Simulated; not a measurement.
# BeSe₂: a bulk modulus from differences

The structure comes from a proposed guess, relaxed at this level; another structure or a mixture of phases may lie lower.

Theory: DFT PBE, scalar-relativistic, plane waves, PAW. Settings of the last relaxation (6-atom cell): 420 eV, 8×8×4 k points, Gaussian smearing of 0.10 eV, no spin polarisation.

```cif
data_structure
_symmetry_space_group_name_H-M 'P4/nmm:1'
_symmetry_Int_Tables_number 129
_cell_length_a 3.6940
_cell_length_b 3.6940
_cell_length_c 11.4721
_cell_angle_alpha 90.000
_cell_angle_beta 90.000
_cell_angle_gamma 90.000
_cell_volume 156.55
loop_
_atom_site_label
_atom_site_type_symbol
_atom_site_symmetry_multiplicity
_atom_site_Wyckoff_symbol
_atom_site_fract_x
_atom_site_fract_y
_atom_site_fract_z
_atom_site_occupancy
Be1 Be 2 a 0.50000 0.50000 0.00000 1
Se1 Se 2 c 0.50000 0.00000 0.88383 1
Se2 Se 2 b 0.50000 0.50000 0.50000 1
```

The cell was set to several volumes, with shape and atoms relaxed at each where symmetry leaves them free. Pressure is positive in compression, and energies count from the lowest row. No row has a gap on its mesh.

```
row  V (Å³/atom)  P (GPa)  ΔE (meV/atom)
  1       22.960     0.84            6.0
  2       23.743        ?              ?
  3       24.526     0.24            1.1
  4       25.308     0.10            0.3
  5       26.091     0.01            0.0
  6       26.874    -0.02            0.0
  7       27.657    -0.04            0.2
  8       28.700    -0.05            0.5
```

Question: Find B = −V·ΔP/ΔV from rows 4 and 6 and from rows 1 and 3, and from the two its slope B′ and its value B0 at zero pressure.

Answer: Rows 4 and 6 give −(25.308 + 26.874)/2 × (-0.02 − (0.10))/(26.874 − 25.308) = 2.0 GPa at a mean pressure of 0.04 GPa. Rows 1 and 3 give −(22.960 + 24.526)/2 × (0.24 − (0.84))/(24.526 − 22.960) = 9.1 GPa at a mean pressure of 0.54 GPa. So B′ = (9.1 − 2.0)/(0.54 − (0.04)) = 14.20 and B0 = 2.0 − 14.20 × (0.04) = 1.4 GPa. A third-order Birch–Murnaghan fit to all the energies gives B0 = 1.9 GPa and B′ = 22.2.

Question: Estimate the pressure and energy of row 2.

Answer: From row 5, V0 = 26.091 × (1 + (0.01)/1.4) = 26.277 Å³/atom. Murnaghan's form P = (B0/B′)·[(V0/V)^B′ − 1] gives (1.4/14.20) × [(26.277/23.743)^14.20 − 1] = 0.32 GPa; the computed pressure is 0.47 GPa, so the estimate is off by -0.15 GPa. The work of compression from row 3, with the mean of the two pressures, gives ΔE = 1.1 + (0.32 + 0.24)/2 × (24.526 − 23.743)/160.2 × 1000 = 2.5 meV/atom (1 eV/Å³ = 160.2 GPa); the computed value is 2.8 meV/atom.

Weakly bound directions are ill-defined at this level, which has no dispersion term. All volumes keep the k mesh of the relaxed cell. With its atoms moved at random it went lower on a coarse mesh, which no converged run confirmed.

Wall time of the runs with 6 atoms in the input, where recorded: PBE cell relaxation (2 runs), 22 to 34 s each; PBE fixed-volume relaxation (7 runs), 71 s to 2.1 min each. They ran on one thread of AMD EPYC 7R43 (Zen 3). Launch command: `dft run input.yaml --threads 1 --pin off --max-ram 2560MiB --backend cpu --events-out ev --progress --plain --runs-dir out`. This isn't a like-for-like benchmark. The hosts were shared, so the times are rough. The program was a development build.
